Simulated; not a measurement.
## What settings do to one calculation: Ga started on a C site next to H started midway between two neighbours in 4H-SiC, 33 atoms, charge 0

unnamed code (PAW, plane waves), atoms fixed. The base input:

```yaml
crystal:
  lattice:
    - [6.156136, 0.000000, 0.000000]
    - [0.000000, 5.331370, 0.000000]
    - [0.000000, 0.000000, 10.075947]
  atoms:
    - { symbol: Si, position: [0.008082, 0.992933, 0.497925] }
    - { symbol: Si, position: [0.495923, 0.004486, 0.494997] }
    - { symbol: Si, position: [0.194667, 0.537852, 0.517465] }
    - { symbol: Si, position: [0.735225, 0.505206, 0.498930] }
    - { symbol: Si, position: [0.006041, 0.327819, 0.247310] }
    - { symbol: Si, position: [0.501631, 0.320270, 0.250608] }
    - { symbol: Si, position: [0.248487, 0.831668, 0.257375] }
    - { symbol: Si, position: [0.749146, 0.834484, 0.247394] }
    - { symbol: Si, position: [0.260884, 0.160497, 0.756052] }
    - { symbol: Si, position: [0.998974, 0.671712, 0.752061] }
    - { symbol: Si, position: [0.761454, 0.166841, 0.750571] }
    - { symbol: Si, position: [0.491588, 0.673233, 0.754210] }
    - { symbol: Si, position: [0.004112, 0.985008, 0.000648] }
    - { symbol: Si, position: [0.502894, 0.004060, 0.995227] }
    - { symbol: Si, position: [0.253316, 0.501101, 0.000524] }
    - { symbol: Si, position: [0.745876, 0.507299, 0.005133] }
    - { symbol: C, position: [0.011899, 0.002813, 0.190073] }
    - { symbol: C, position: [0.502892, 0.980136, 0.194613] }
    - { symbol: C, position: [0.249647, 0.484837, 0.183320] }
    - { symbol: C, position: [0.758859, 0.491605, 0.194665] }
    - { symbol: C, position: [0.998157, 0.999463, 0.687340] }
    - { symbol: C, position: [0.498074, 0.994189, 0.690441] }
    - { symbol: C, position: [0.256306, 0.505052, 0.687955] }
    - { symbol: C, position: [0.760701, 0.483354, 0.691684] }
    - { symbol: C, position: [0.996059, 0.328194, 0.439883] }
    - { symbol: C, position: [0.262843, 0.824609, 0.440128] }
    - { symbol: C, position: [0.742488, 0.828026, 0.433639] }
    - { symbol: C, position: [0.245183, 0.165585, 0.939775] }
    - { symbol: C, position: [0.998998, 0.666020, 0.938006] }
    - { symbol: C, position: [0.750404, 0.178060, 0.944827] }
    - { symbol: C, position: [0.488542, 0.671962, 0.944926] }
    - { symbol: Ga, position: [0.545136, 0.286731, 0.426243] }
    - { symbol: H, position: [0.364453, 0.419547, 0.470616] }
kpoints:
  mp_grid: { grid: [2, 2, 2], shift: [0.5, 0.5, 0.5] }
hamiltonian:
  xc: pbesol
scf:
  occupations: { method: fermi_dirac, width: 0.01 }
output:
  forces: true
  eigenvalues: true
  stress: true
  populations: true
```

Command:

```sh
dft run in.yaml --threads 8 --pin off --max-ram 13300MiB --runs-dir r --events-out ev --progress --plain
```

It converged in 8 iterations and 4.5 s of wall time on 8 threads of a Neoverse-V2 processor, on a host shared with other runs; peak host memory 0.94 GiB; largest force component 19.92 eV/Å, pressure 22.72 GPa. The cutoff was the default, 420 eV. The base isn't a converged reference: it has few k points, and its atoms are unrelaxed, some of them close together. Each run below changes the keys shown and caps the iterations.

```tsv
run	changed	ending	iterations	free energy less the base (meV per atom)	rms change of forces (eV/Å)	change of pressure (GPa)	wall time (s, shared host)
1	dispersion d3bjatm, xc_grid 2 (2 is the default), accuracy high, max_iter 60	converged	10	other zero	0.003	-3.47	5.5 CPU
2	dispersion d3bjatm, xc_grid 1 (2 is the default), xc pbe0, max_iter 50	converged	17	other zero	0.261	-5.08	59 CPU
3	ecutrho_ratio 8, max_iter 50	converged	8	0.0	0.000	0.00	4.7 CPU
4	ecutwfc 480 eV, max_iter 100	converged	8	-1.4	0.001	0.00	2.9 CPU
5	occupations tetrahedron, n_extra_bands 4, max_iter 70, k points a 2×2×1 mesh centred on Γ	converged	8	29.3	0.110	0.11	1.3 CPU
6	n_extra_bands 4, ecutwfc 180 eV, max_iter 50, k points a 3×3×3 mesh centred on Γ	converged	9	1628.4	0.493	11.87	2.8 CPU
7	mixing algorithm linear, ecutrho_ratio 2, accuracy high, max_iter 80	refused	–	–	–	–	–
8	width 0.2 eV, max_iter 60	converged	8	-0.1	0.003	0.00	3 CPU
```

«Other zero»: another functional, charge or dispersion term moves the zero of energy, so the difference says nothing of accuracy.

Runs with exact exchange count the iterations of all their loops.

Question: Which changes leave the result alone, and which of the same physical model moves the forces most?

Answer: The forces move by under 0.002 eV/Å in runs 3, 4. Run 6 (n_extra_bands 4, ecutwfc 180 eV, max_iter 50, k points a 3×3×3 mesh centred on Γ) moves them most among the runs with the same functional, charge and dispersion term, by 0.493 eV/Å.

Question: Why did some runs give no result?

Answer: - run 7: YAML parse error: error: line 49 column 24: unknown variant `linear`, expected one of auto, anderson, broyden, msr1
